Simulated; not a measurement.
# CrB (Fm-3m) in the unnamed code: notebook

Aim: see how the results for CrB move with the level of theory and the settings. Levels: HSE06, HSE03, HSEsol, r2SCAN0. Tasks: relaxation of cell and atoms, single point.

Everything below comes from runs of the unnamed code. Logs are shortened: lines on timing, memory, paths and dates and some standing lists are left out, and cuts for length are marked.

## Step 1: Starting point

Symmetry: Fm-3m, No. 225, cubic system. The conventional cell has a = 4.159 Å, b = 4.159 Å, c = 4.159 Å, α = 90.00°, β = 90.00°, γ = 90.00°. Around Cr (site symmetry m-3m) lie 6 B at 2.08 Å. B (site symmetry m-3m) has 6 Cr at 2.08 Å as nearest neighbours.

The cell was built by a generator and needn't be a form met in nature.

## Step 2: Relaxation of cell and atoms, HSE06, collinear spin, ferromagnetic start

File input:

```
crystal:
  lattice:
    - [0.0, 2.07968, 2.07968]
    - [2.07968, 0.0, 2.07968]
    - [2.07968, 2.07968, 0.0]
  atoms:
    - { symbol: Cr, position: [0.5, 0.5, 0.5], spin: 3.0 }
    - { symbol: B, position: [0.0, 0.0, 0.0] }
hamiltonian:
  xc: hse06
  pseudopotentials: { kind: paw }
magnetization:
  spin_polarized: true
kpoints:
  mp_grid: { grid: [6, 6, 6] }
scf:
  occupations: { method: fermi_dirac, width: 0.05 }
output:
  forces: true
  stress: true
  eigenvalues: true
relax:
  f_tol: 0.01
  max_steps: 40
  cell: { stress_tol: 0.05 }
```

Potentials or basis: unnamed-code PAW.

Log:

```text
GPUs: using 1 of 1 available (devices: 1).
Engine: dft, x86_64-unknown-linux-gnu
Pseudopotentials: kind: paw
Pseudopotential: Cr, paw, valence charge 14, recommended cutoff 420 eV (normal), Cr.paw
Pseudopotential: B, paw, valence charge 3, recommended cutoff 420 eV (normal), B.paw
Functional definition: HSE06
  parameter a = 0.25
  parameter omega = 0.11/bohr
  exchange = pbe_x - a*pbe_x_sr(omega) + a*exact_x_sr(omega)
  correlation = pbe_c
device memory: the entry about to start is reckoned to put 0.6 GiB on a device that reports 45.8 GiB free (of which the cap on the GPU budget leaves the run 18.0 GiB)
GPU FFT provider: cuFFT
GPU libraries: cuBLAS 13.8.2, cuFFT 12.4.0, cuSOLVER 12.3.4
Crystal: 2 atoms, lattice volume = 17.990 Å³
Basis set: ecut = 420 eV, 339 PW (Γ), exchange–correlation on 40×40×40 points (8 copies of the dense FFT grid, shifted against one another)
Bands: 14, of which v1, the nominal top of the filled ones, is band 9 counted from 1 (8 counted from 0)
Symmetry: 48 space group operations
Space group: Fm-3m (ITA 225), of the structure as read, at distance tolerance 2.6e-5 Å
Magnetic group: BNS 225.116 (UNI 1618), of the structure as read, at distance tolerance 2.6e-5 Å
k-points: 16 of 216
Non-local potential: Cr, projectors of the file, l = 0: 3, l = 1: 2, l = 2: 3, l = 3: 1
Non-local potential: B, projectors of the file, l = 0: 2, l = 1: 2, l = 2: 1
PAW form: soft (Blöchl's): semilocal exchange-correlation on the pseudo side does not see the compensation charge
PAW frozen core: Cr, regenerated for the run's functional, and the local potential with it (the file was generated under x = pbe(κ = 0.804, μ = 0.2195149727645171), c = pbe(β = 0.06672455060314922))
PAW frozen core: B, regenerated for the run's functional, and the local potential with it (the file was generated under x = pbe(κ = 0.804, μ = 0.2195149727645171), c = pbe(β = 0.06672455060314922))
PAW one-centre angular grid: Cr, 590 points (default); XC on 64 Gauss nodes
PAW one-centre angular grid: B, 110 points (default); XC on 64 Gauss nodes
Initial density: superposition of atomic densities (chi_scale 0.1, normalization cell)
Starting moments: Σ|m| = 3 μB on 1 of 2 sites
Initial wavefunctions: pseudopotential atomic-orbital guess
GPU buffer pool allocated for 8000 grid points (all kernels)
GPU transforms: local potential and band sums: pruned to the plane-wave sphere, on 20×20×20
Functional: x = pbe(κ = 0.804, μ = 0.2195149727645171), c = pbe(β = 0.06672455060314922), warm-up for x = pbe(κ = 0.804, μ = 0.2195149727645171) + 0.25 (exact − pbe) at short range (hse, ω = 0.20786987370883472 Å⁻¹), c = pbe(β = 0.06672455060314922); HSE06 as pw.x's `hse` composes it (authors' and Libxc's form: `xc: wpbeh`)
SCF iter   1: F=—  HF=-3537.950420 eV  |F-HF|=—  |Δ(HF+E_count)|=         —  Δρ=3.58e-1 (↑3.58e-1 ↓1.07e-1)  dr2=2.85e1  dr2_m=5.51e0  M=0.677 μB ∫|m|=0.942 μB  β_m=0.30  ethr=1.00e-1  ⟨swp⟩=4.8  Hψ=1248  notcnv=0
preconditioner: auto → none  [metal: Δε(μ)=0.026 eV  Ē_g=10.635 eV  σ=0.050 eV  W_gap=0.13  n_scr=8 (ndim 8)  ℏωp=26.3 eV  f_vac=0.000  D(μ)=2.10/eV (n_scr^D=26)  sad-step TF]
iter 2 solved again at ethr=9.21e-3 eV; its pass at ethr=1.00e-1 eV (dr2=1.56e0 eV) is discarded
SCF iter   2: F=—  HF=-3533.652475 eV  |F-HF|=—  |Δ(HF+E_count)|=    4.30e0  Δρ=1.22e-1 (↑1.22e-1 ↓8.12e-2)  dr2=1.45e0  dr2_m=1.48e0  M=1.004 μB ∫|m|=1.290 μB  β_m=0.30  ethr=9.21e-3  ⟨swp⟩=2.8  Hψ=1918  notcnv=0  defer=3
SCF iter   3: F=—  HF=-3533.542279 eV  |F-HF|=—  |Δ(HF+E_count)|=   1.10e-1  Δρ=7.37e-2 (↑5.74e-2 ↓7.37e-2)  dr2=8.39e-2  dr2_m=6.60e-1  M=1.027 μB ∫|m|=1.316 μB  β_m=0.30  ethr=8.55e-3  ⟨swp⟩=2.5  Hψ=911  notcnv=0  defer=4
SCF iter   4: F=—  HF=-3533.603459 eV  |F-HF|=—  |Δ(HF+E_count)|=   6.12e-2  Δρ=6.05e-2 (↑6.05e-2 ↓4.32e-2)  dr2=5.09e-2  dr2_m=4.41e-1  M=0.966 μB ∫|m|=1.231 μB  β_m=0.30  ethr=4.93e-4  ⟨swp⟩=3.7  Hψ=1345  notcnv=0  defer=3
SCF iter   5: F=—  HF=-3533.640885 eV  |F-HF|=—  |Δ(HF+E_count)|=   3.74e-2  Δρ=4.35e-2 (↑4.35e-2 ↓3.57e-2)  dr2=1.14e-2  dr2_m=2.58e-1  M=0.928 μB ∫|m|=1.190 μB  β_m=0.30  ethr=3.00e-4  ⟨swp⟩=2.5  Hψ=918  notcnv=0
SCF iter   6: F=—  HF=-3533.671890 eV  |F-HF|=—  |Δ(HF+E_count)|=   3.10e-2  Δρ=3.37e-2 (↑2.89e-2 ↓3.37e-2)  dr2=4.89e-3  dr2_m=1.61e-1  M=0.882 μB ∫|m|=1.143 μB  β_m=0.30  ethr=6.70e-5  ⟨swp⟩=3.2  Hψ=1244  notcnv=0
Mixer restart at iter 6: flushing history
[... 158 lines left out ...]
Exchange kernel: α = 0.2500, screened, ω = 0.2079 Å⁻¹, Wigner–Seitz truncation, v(0) = 1037.5220 eV·Å³, q-mesh 6×6×6, nearest image of the exchange supercell L = 17.65 Å, pair-density grid 12×12×12, without the augmentation charges, whose exchange is taken in its separable form by FFT convolution over the k-point mesh (sized by the pseudopotential files, 18×18×18 at the most), smooth part of the exact exchange by density-matrix convolution in up to 1.26 GiB of GPU memory as planned if the GPU has room (build and FFT work areas not counted)
Frozen-core exchange: fock
iter 1 solved again at ethr=1.00e-12 eV; its pass at ethr=1.00e-1 eV (dr2=1.75e-11 eV) is discarded
SCF iter   1: F=—  HF=-3531.877217 eV  |F-HF|=—  |Δ(HF+E_count)|=         —  Δρ=4.36e-7 (↑4.36e-7 ↓1.42e-7)  dr2=2.07e-11  dr2_m=1.05e-11  M=1.166 μB ∫|m|=1.651 μB  β_m=0.30  ethr=1.00e-12  ⟨swp⟩=13.4  Hψ=2936  notcnv=1
preconditioner: auto → none  [metal: Δε(μ)=0.114 eV  Ē_g=11.782 eV  σ=0.050 eV  W_gap=0.49  n_scr=8 (ndim 8)  ℏωp=26.3 eV  f_vac=0.000  D(μ)=1.57/eV (n_scr^D=14)]
SCF iter   2: F=-3531.877217 eV  HF=-3531.877217 eV  |F-HF|=4.55e-13  |Δ(HF+E_count)|=  3.18e-12  Δρ=2.34e-7 (↑1.44e-7 ↓2.34e-7)  dr2=2.72e-12  dr2_m=5.16e-12  M=1.166 μB ∫|m|=1.651 μB  ethr=1.00e-12  ⟨swp⟩=6.3  Hψ=1226  notcnv=0
SCF 8 converged in 2 iterations: F = -3531.877217 eV  dr2 = 2.72e-12
hybrid outer 1: dexx = +7.958e-12 eV, tail = 2.28e-11 eV
GPU FFT provider: cuFFT
GPU libraries: cuBLAS 13.8.2, cuFFT 12.4.0, cuSOLVER 12.3.4
GPU buffer pool allocated for 8000 grid points (all kernels)
GPU transforms: local potential and band sums: pruned to the plane-wave sphere, on 20×20×20
Exchange kernel: α = 0.2500, screened, ω = 0.2079 Å⁻¹, Wigner–Seitz truncation, v(0) = 1037.5220 eV·Å³, q-mesh 6×6×6, nearest image of the exchange supercell L = 17.65 Å, pair-density grid 12×12×12, without the augmentation charges, whose exchange is taken in its separable form by FFT convolution over the k-point mesh (sized by the pseudopotential files, 18×18×18 at the most), smooth part of the exact exchange by density-matrix convolution in up to 1.26 GiB of GPU memory as planned if the GPU has room (build and FFT work areas not counted)
Frozen-core exchange: fock
SCF iter   1: F=—  HF=-3531.877217 eV  |F-HF|=—  |Δ(HF+E_count)|=         —  Δρ=2.85e-7 (↑9.32e-8 ↓2.85e-7)  dr2=8.47e-12  dr2_m=4.95e-12  M=1.166 μB ∫|m|=1.651 μB  β_m=0.30  ethr=1.18e-12  ⟨swp⟩=10.1  Hψ=1663  notcnv=0
SCF iter   2: F=-3531.877217 eV  HF=-3531.877217 eV  |F-HF|=9.09e-13  |Δ(HF+E_count)|=  1.36e-12  Δρ=1.73e-7 (↑1.73e-7 ↓1.39e-7)  dr2=6.19e-13  dr2_m=3.59e-12  M=1.166 μB ∫|m|=1.651 μB  ethr=1.00e-12  ⟨swp⟩=3.4  Hψ=788  notcnv=0
SCF 9 converged in 2 iterations: F = -3531.877217 eV  dr2 = 6.19e-13
  Residual-converged pass: ⟨swp⟩=3.0  Hψ=898  notcnv=0  max |occ|·‖R‖ = 1.0e-8 eV (tolerance 1.0e-8 eV)  dr2=6.65e-13  dr2_m=3.62e-12  dr2_onsite=2.33e-12  max |Δocc| = 9.5e-14
hybrid outer 2: dexx = +1.279e-13 eV, tail = 1.31e-11 eV, Δε = 3.19e-6 eV (about 2.19e-5 eV left of the loop's levels)
this state was not tested for a lower state beside it, because the functional holds exact exchange (a hybrid, or Hartree-Fock), whose exchange loop this test does not read (fock_operator); the stability check (scf.self_checks: high) cannot read this state: a pseudopotential is PAW: the check reads norm-conserving sets alone
relax step   3: F+E_penalty+E_count = -3531.87721678 eV  Δ(F+E_penalty+E_count) = -6.366e-12 eV  max|allowed force component| = 2.245e-26 eV/Å  Δτ_max = 0.0000 Å  P = +0.037 GPa  Ω = 17.993 Å³  stress off target by 3.70e-2 GPa  SCF on the basis re-selected at this cell (its energy is not comparable with the rows above)  (4 SCF iters)
basis re-selected at this cell: Δ(F+E_penalty+E_count) = -6.366e-12 eV, ΔP = +0.001 GPa vs the last step (what re-selecting the basis moved, of the pressure what is left beyond the Pulay correction that the steps carried, after the strain that the cell walked since its last selection, with what the two solves' SCF thresholds leave and, on support functions, any second-order correction that the steps lacked; it is no measure of the basis error at this ecutwfc). This SCF's stress stands 3.70e-2 GPa from its target on what of the cell is left free (relax.cell.stress_tol is 5.00e-2 GPa) and its largest allowed force component is 2.24e-26 eV/Å (relax.f_tol is 1.00e-2 eV/Å): within both
hybrid SCF converged: 2 outer / 4 inner (+0 warm-up), last move |dexx| = 1.28e-13 eV, tail = 1.31e-11 eV
Magnetization: 1.1658 μB (9.0829 up, 7.9171 down)
Absolute magnetization: 1.6507 μB (∫|ρ↑−ρ↓|, with the PAW one-centre terms)
Spin contamination: 0.0761 ħ² per cell (⟨S²⟩ above its minimum at these occupations)
Per-site moments (μB) at R_I (Å): [(1.2619764568551588, 0.8579282503664676), (-0.19251352560565124, 0.8579282503664676)]
Free energy (F): -3531.877217 eV
Frozen-core exchange: fock
Harris-Foulkes:  -3531.877217 eV  (|F-HF|=9.09e-13)
Internal energy: -3531.864893 eV  (E = F + TS)
E sigma→0 (E₀):  -3531.871055 eV
Entropy (-TS):   -0.012324 eV (-6.162 meV/atom)
Fermi energy:    16.333565 eV
--- Per-component energies (eV) ---
  E_band       = -197.292395
  E_kinetic    = 393.874073
  E_local      = -1386.990013  (includes V_loc(G=0)·N_el)
  E_nonlocal   = 90.561538
  E_hartree    = 602.388123
  E_xc         = -138.925045
  E_vxc        = -173.394773  (∫ρ·V_xc dr)
  E_exx        = -59.769205  (= α·E_x^exact, valence–valence)
  E_paw        = -1247.520915  (= ΣΔE_a)
  E_vpaw       = -206.581445  (= ΣTr[D̂ρ^β])
  E_aug_tail   = 0.000407  (compensation charges beyond the density's cutoff)
  E_ewald      = -1785.280071
  E_core_change = -0.203784  (= ΣΔE_core)
  E_smearing   = -0.012324  (= −TS)
  E_closure    = 0.000000  (closes the sum)
  Σ components = -3531.877217   (vs F -3531.877217, Δ=0.00e0)
--- Forces (eV/Å), atoms counted from 1 ---
  atom   1  Cr    -0.00000000     0.00000000     0.00000000
  atom   2  B      0.00000000     0.00000000    -0.00000000
  max |Σ_I F_I| component: 1.72e-26 eV/Å
--- Stress (GPa, compression-positive) ---
        0.036962      -0.000000      -0.000000
       -0.000000       0.036962      -0.000000
       -0.000000       0.000000       0.036962
  P = ⅓ Tr σ = 0.0370 GPa (0.370 kbar)
--- Band table (eV; the first three rows and the last of 32) ---
  k-point 0 ↑: bands = ["-61.4086", "-31.0744", "-31.0744", "-31.0744", "3.1298", "13.8881", "13.8881", "13.8881", "14.8237", "14.8237", "21.7048", "21.7048", "21.7048", "31.9617"]
  k-point 1 ↑: bands = ["-61.3990", "-31.1482", "-31.0846", "-31.0846", "3.9138", "13.1609", "13.6189", "13.6189", "14.6210", "14.6210", "20.9534", "23.0488", "23.0488", "30.9875"]
  k-point 2 ↑: bands = ["-61.3798", "-31.2957", "-31.1054", "-31.1054", "6.0222", "11.3384", "12.3820", "12.3820", "15.6052", "15.6052", "19.5783", "25.2981", "25.2981", "28.7336"]
  k-point 15 ↓: bands = ["-59.4795", "-29.3024", "-29.2087", "-29.1586", "8.0251", "11.7074", "12.7616", "13.8846", "19.2005", "20.1561", "20.2341", "20.7375", "22.4742", "32.0778"]
--- Relaxed structure (2 steps of the walk, 2 accepted, 1 SCFs on fresh bases) ---
  F+E_penalty+E_count = -3531.87721678 eV   max|allowed force component| = 2.245e-26 eV/Å   (the final SCF, on the basis selected at the relaxed cell)
  cell:  # Å, volume = 17.9933 Å³
    - [-3.1877174888415394e-35, 2.079826061494467, 2.079826061494467]
    - [2.079826061494467, -9.556932529961028e-35, 2.079826061494467]
    - [2.079826061494467, 2.079826061494467, -2.420301715625405e-34]
  atoms:
    - { symbol: Cr, position: [0.5, 0.5, 0.5] }
    - { symbol: B, position: [-6.971151167555367e-38, 6.782741676540357e-38, 7.536379640600396e-38] }
```

It took 80 s on 1 × NVIDIA H100 80GB HBM3 with 2 threads of AMD EPYC 7R13 (Zen 3), shared host; peak memory 1.6 GiB.

Results:

| Property | Result |
| --- | --- |
| Free energy | -3531.8772 eV |
| Relaxed volume | 9.00 Å³/atom |
| Relaxed cell | a = 2.941 Å, b = 2.941 Å, c = 2.941 Å, α = 60.00°, β = 60.00°, γ = 60.00° |
| Space group after relaxing (to 0.05 Å) | Fm-3m (No. 225) |
| Energy gained by relaxing | 0.0 meV/atom |
| Ionic steps | 3 |
| Pressure after relaxing | 0.0 GPa |
| Band gap on the k mesh | none (metal or under the smearing width) |
| Net moment | 1.17 μB per cell |
| Absolute moment | 1.65 μB per cell |
| Site moments | Cr +1.26; B -0.19 μB |

Final structure:
```
CELL_PARAMETERS angstrom
0.00000 2.07983 2.07983
2.07983 0.00000 2.07983
2.07983 2.07983 0.00000
ATOMIC_POSITIONS crystal
Cr 0.50000 0.50000 0.50000
B 0.00000 0.00000 0.00000
```

Caveat: the k mesh is coarse (spacing up to 0.44 Å⁻¹), so the values aren't converged, least of all with exact exchange; the magnetic or orbital state may not be the lowest; the plane-wave basis is chosen anew once the cell has moved, so the energies of steps on either side of that aren't comparable; a cell with one magnetic atom can't hold antiferromagnetic order, which such compounds often take; the PAW data sets come from PBE, with cores solved anew for the run's functional, which leaves a small shift of forces and pressure.

(Part 1 of 3 ends here.)
